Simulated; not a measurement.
**SrCl2: the cell at several levels of theory**

The task here is to estimate one member of a computed series from the others.

Program: an electronic-structure code. PAW datasets, plane waves, zero pressure. No spin polarisation. The prototype was imposed, so other structures may be more stable.

## The structure to begin with

The sheet's in-plane cell has a = 4.210 Å, b = 4.210 Å (γ = 120.0°), and its outermost atoms lie 3.42 Å apart along the normal. Near Sr stand 6 Cl at 2.97 Å; near Cl stand 3 Sr at 2.97 Å.

The structure in full:

```
Sr Cl
1.0
     4.21041    0.00000    0.00000
    -2.10520    3.64632    0.00000
     0.00000    0.00000   18.00000
Sr Cl
1 2
Direct
  0.00000 0.00000 0.50000
  0.33333 0.66667 0.59505
  0.66667 0.33333 0.40495
```
Two periodic directions, a and b.

Set-up of the first run:

The input, input.yaml:

```yaml
crystal:
  lattice:
    - [4.21040934, 0.0, 0.0]
    - [-2.10520467, 3.6463214488, 0.0]
    - [0.0, 0.0, 18.0]
  atoms:
    - { symbol: Sr, position: [0.0, 0.0, 0.5] }
    - { symbol: Cl, position: [0.3333333333, 0.6666666667, 0.5950471905] }
    - { symbol: Cl, position: [0.6666666667, 0.3333333333, 0.4049528095] }
  periodic: [true, true, false]
kpoints:
  mp_grid: { grid: [6, 6, 1] }
hamiltonian:
  xc: pbe
scf:
  occupations: { method: fermi_dirac, width: 0.02 }
relax:
  f_tol: 0.005
  cell: {}
```

Among the steps run: Relaxing with PBE; Relaxation with r2SCAN; Relaxing with PBEsol; Relaxation with LDA; Relaxation with HSE06.

One table of the session follows, with a row left open; its other results are not shown here.

| level | a (Å) | area (Å²/atom) |
| --- | --- | --- |
| PBE | ? | ? |
| r2SCAN | 4.432 | 5.669 |
| PBEsol | 4.382 | 5.543 |
| LDA | 4.312 | 5.367 |
| HSE06 | 4.438 | 5.685 |

**Question.** Estimate the row for PBE.

The run gave: a (Å): 4.450; area (Å²/atom): 5.717. In the column «a (Å)» it is the highest.

The area runs from LDA (least) to PBE (most), a spread of 6.5 %, or 3.2 % in length if all axes shared it alike.

To keep in mind: Warnings in the runs' records: band table not solved further, slab cell height set, xc potential rough in thin density.

Wall-clock times with 3 atoms in the input: PBE relaxation, 22 s; LDA relaxation, 24 s; PBEsol relaxation, 26 s; r2SCAN relaxation, 26 s; HSE06 relaxation, 91 s. They ran on one NVIDIA H100 GPU, with 2 threads of AMD EPYC 7R13 (Zen 3). The times give a sense of scale, and aren't a controlled comparison. The hosts were shared, so the times are rough. The program was a development build.
